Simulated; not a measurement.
## Is this BeH₂ structure stable?

The cell was found from a structure generator's guess, not taken from experiment.

Method: DFT PBE, scalar-relativistic, plane waves, PAW. The final run on the 18-atom cell used 420 eV, a Γ-centred 4×4×6 mesh, 0.02 eV smearing and no spin polarisation.

```cif
data_structure
_symmetry_space_group_name_H-M 'C2/m'
_symmetry_Int_Tables_number 12
_cell_length_a 7.4440
_cell_length_b 8.8963
_cell_length_c 4.9967
_cell_angle_alpha 90.000
_cell_angle_beta 92.788
_cell_angle_gamma 90.000
_cell_volume 330.51
loop_
_atom_site_label
_atom_site_type_symbol
_atom_site_symmetry_multiplicity
_atom_site_Wyckoff_symbol
_atom_site_fract_x
_atom_site_fract_y
_atom_site_fract_z
_atom_site_occupancy
Be1 Be 8 j 0.26970 0.14149 0.29653 1
Be2 Be 4 g 0.50000 0.25127 0.00000 1
H1 H 4 i 0.25958 0.00000 0.43650 1
H2 H 4 f 0.25000 0.25000 0.50000 1
H3 H 8 j 0.44863 0.15289 0.20745 1
H4 H 8 j 0.63460 0.64268 0.08502 1
```

Formation energies are uncorrected and refer to the elements' standard structures at the same level (H₂ as a molecule).

**Question.** These tests were run: energy against the elements; phonons on a 1×1×2 q mesh. What do they show?

**Answer.**

```tsv
test	result
energy against the elements	−0.032 eV/atom
phonons on a 1×1×2 q mesh	imaginary modes down to 159i cm⁻¹
```

It fails one test: phonons on a 1×1×2 q mesh. So it isn't even a local minimum.

With hydrogen, zero-point motion can shift formation energies by some tens of meV/atom. The run for the phonons used a 4×4×6 k mesh.

Wall time of the runs, where recorded: PBE single point (18 atoms), 2.7 s; PBE cell relaxation (18 atoms), 20 s; PBE phonon run, 4.9 min. They ran on one thread of Intel Xeon 6975P-C (Granite Rapids). Launch command: `dft run input.yaml --threads 1 --pin off --max-ram 2560MiB --backend cpu --events-out ev --progress --plain --runs-dir out`. The times give a sense of scale, and aren't a controlled comparison. The hosts were shared, so the times are rough. The program was a development build.
